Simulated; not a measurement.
Is this ZrTi5C6 stable against decomposition?

Method: DFT PBE, scalar-relativistic, plane waves, PAW. Settings: cutoff 420 eV, Γ-centred meshes spaced at most about 0.3 Å⁻¹, and about 0.25 Å⁻¹ or finer for metals (2π included), Gaussian smearing. No spin polarisation.

Formation energies are uncorrected and refer to the elements' standard structures at the same level.

All energies are static (0 K, no zero-point motion). The reference form of C is held partly by dispersion forces, which this level lacks.

The competitors are the elements and 10 reference phases of this chemical system (from databases or known types, among them Ti2C, Ti3C2, Ti8C5, TiC, Zr10C9, ZrC, ZrTi, ZrTi2), relaxed at the same level; other known phases may be missing.

The candidate was reached from: Zr and Ti ordered on rock salt sites.

```xyz
12
Lattice="3.1126 0.0000 0.0000 0.0000 4.4111 0.0000 0.0000 0.0000 9.3400" Properties=species:S:1:pos:R:3 pbc="T T T"
Zr    0.0000    0.0000    0.0000
Ti    0.0000    0.0000    6.1827
Ti    1.5563    2.2056    7.7271
Ti    1.5563    2.2056    1.6129
Ti    0.0000    0.0000    3.1573
Ti    1.5563    2.2056    4.6700
C     0.0000    2.2056    6.2012
C     1.5563    0.0000    7.6803
C     0.0000    2.2056    0.0000
C     1.5563    0.0000    1.6597
C     0.0000    2.2056    3.1388
C     1.5563    0.0000    4.6700
```

Task: Where does it stand against these competitors?

Result: Not stable. Its formation energy is -0.791 eV/atom. The lowest competing mixture at this composition is this:

| phase | space group | source | share of atoms | ΔE_f (eV/atom) |
| --- | --- | --- | --- | --- |
| TiC | Fm-3m (No. 225) | textbook type | 0.8333 | -0.831 |
| ZrC | Fm-3m (No. 225) | textbook type | 0.1667 | -0.858 |

The mixture lies at -0.836 eV/atom, and the candidate lies 45 meV/atom above it. The candidate matches no cell in the subsets of the Crystallography Open Database and the Materials Project at hand. That margin is within the range where metastable phases are often made. Whether it is a true minimum wasn't tested by phonons.
